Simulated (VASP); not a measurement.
Runs of VASP 6.6.1 on Cu5C2. The cell holds a slab with vacuum, 7 atoms: a = 2.556 Å, b = 2.556 Å, c = 24.948 Å, α = 90.00°, β = 90.00°, γ = 120.00°. The cell was built by a generator and needn't be a form met in nature.

```csv
level,gap on the mesh (eV),largest force (eV/Å)
optB88-vdW,none,(b)
vdW-DF,none,0.29
rev-vdW-DF2,none,0.10
vdW-DF2,none,0.48
optB86b-vdW,none,(a)
```

Alike in all rows: task single point; potentials or basis VASP PAW PBE potentials, release 64 (Cu, C); no spin polarisation; cell as given; k mesh 12 × 12 × 1; cutoff (eV) 520; smearing fermi-dirac 0.05 eV.

Question: Estimate the missing entries.

Answer: (a) 0.12; (b) 0.04.

Caveats: the PAW data sets were made with another functional, which shifts forces and pressure a little.

A k mesh can miss the band edges.

A gap of «none» marks a metal or a gap under the smearing width.

Not every run made on this cell is shown here.

Time and hardware: 5 timed runs behind this (inputs of 7 atoms) took 5.1 to 5.7 min of wall time each (median 5.4 min), on one MPI rank of Intel Xeon Platinum 8559C (Emerald Rapids). The hosts were shared, so the times are rough.
